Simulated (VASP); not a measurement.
A run of VASP 6.6.1 is set up as follows.

File INCAR:

```
ALGO = Fast ; EDIFF = 1E-6
EDIFFG = -0.005 ; ENCUT = 600
GGA = PE ; IBRION = 2
ISIF = 3 ; ISMEAR = -1
LASPH = T ; LCHARG = F
LREAL = F ; LWAVE = F
NELM = 100 ; NSW = 80
PREC = Accurate ; SIGMA = 0.02
```

Contents of KPOINTS:

```
k-points
0
Gamma
  12 12 4
```

POSCAR

```
AlAs
1.0
    3.5434836900      0.0000000000      0.0000000000
   -1.7717418450      3.0687468934      0.0000000000
    0.0000000000      0.0000000000      5.7758784147
Al As
2 2
Direct
    0.0000000000      0.0000000000      0.0000000000
    0.0000000000      0.0000000000      0.5000000000
    0.3333333333      0.6666666667      0.2500000000
    0.6666666667      0.3333333333      0.7500000000
```

Potentials or basis: VASP PAW PBE potentials, release 64 (Al, As).

Launch:

```bash
$ cat potpaw_PBE.64/Al/POTCAR potpaw_PBE.64/As/POTCAR > POTCAR
$ mpirun -np 1 vasp_std > vasp.out
```

(1) What does it give for the space group after relaxing (to 0.05 Å)?

(2) What does it give for the relaxed cell?

(3) Predict the band gap on the k mesh.

(4) What does it give for the relaxed volume?

Answers

(1) P6_3/mmc (No. 194).

(2) a = 3.792 Å, b = 3.792 Å, c = 5.974 Å, α = 90.00°, β = 90.00°, γ = 120.00°.

(3) none (metal or under the smearing width).

(4) 18.60 Å³/atom.

Caveat: the volume moved by over 15 % at a fixed basis, so the end points are rough.

The PBE cell relaxation behind this (4 atoms in its input) took 2.3 min on one MPI rank of Intel Xeon Platinum 8375C (Ice Lake). The host was shared, so the time is rough.
